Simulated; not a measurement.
# SiO2: the cell at several levels of theory

The task here is to estimate one member of a computed series from the others.

Code: an electronic-structure code. PAW datasets, plane waves, zero pressure. No spin polarisation. The prototype was imposed, so other structures may be more stable.

## Starting point

In-plane lattice: a = 2.217 Å, b = 2.217 Å, γ = 120.0°; thickness between the outer nuclei 2.16 Å. Near Si stand 6 O at 1.68 Å; near O stand 3 Si at 1.68 Å.

Coordinates:

```
Si O
1.0
     2.21691    0.00000    0.00000
    -1.10845    1.91990    0.00000
     0.00000    0.00000   18.00000
Si O
1 2
Direct
  0.33333 0.66667 0.50000
  0.66667 0.33333 0.56013
  0.66667 0.33333 0.43987
```
Two periodic directions, a and b.

The first run:

The input, input.yaml:

```yaml
crystal:
  lattice:
    - [2.21690946, 0.0, 0.0]
    - [-1.10845473, 1.9198999103, 0.0]
    - [0.0, 0.0, 18.0]
  atoms:
    - { symbol: Si, position: [0.3333333333, 0.6666666667, 0.5] }
    - { symbol: O, position: [0.6666666667, 0.3333333333, 0.5601261533] }
    - { symbol: O, position: [0.6666666667, 0.3333333333, 0.4398738467] }
  periodic: [true, true, false]
kpoints:
  mp_grid: { grid: [12, 12, 1] }
hamiltonian:
  xc: pbe
scf:
  occupations: { method: fermi_dirac, width: 0.02 }
relax:
  f_tol: 0.005
  cell: {}
```

Among the steps run: PBE: cell and atoms; Relaxation with r2SCAN; PBEsol: cell and atoms; Relaxation with LDA; Relaxation with HSE06.

One table of the session follows, with a row left open; its other results are not shown here.

| level | a (Å) | area (Å²/atom) |
| --- | --- | --- |
| PBE | 2.624 | 1.988 |
| r2SCAN | 2.599 | 1.950 |
| PBEsol | 2.603 | 1.957 |
| LDA | ? | ? |
| HSE06 | 2.591 | 1.939 |

Q: Estimate the row for LDA from the others.

**Answer.** a (Å): 2.583; area (Å²/atom): 1.926. In the column «a (Å)» it is the lowest.

In words: The first relaxation changed the area by +40.1 % from the start. LDA gives the smallest cell and PBE the largest; they differ by 3.2 % in area, a mean of 1.6 % in length. The meshes differ: PBE 12×12×1, r2SCAN 12×12×1, PBEsol 12×12×1, LDA 12×12×1, HSE06 9×9×1.

To keep in mind: Warnings in the runs' records: band table not solved further, slab cell height set, xc potential rough in thin density.

Wall times with 3 atoms in the input: PBEsol relaxation, 4.9 s; r2SCAN relaxation, 6.4 s; LDA relaxation, 6.7 s; PBE relaxation, 9.3 s; HSE06 relaxation, 56 s. They ran on one NVIDIA H100 GPU, with 2 threads of AMD EPYC 7R13 (Zen 3). This isn't a like-for-like benchmark. The hosts were shared, and the program was a development build.
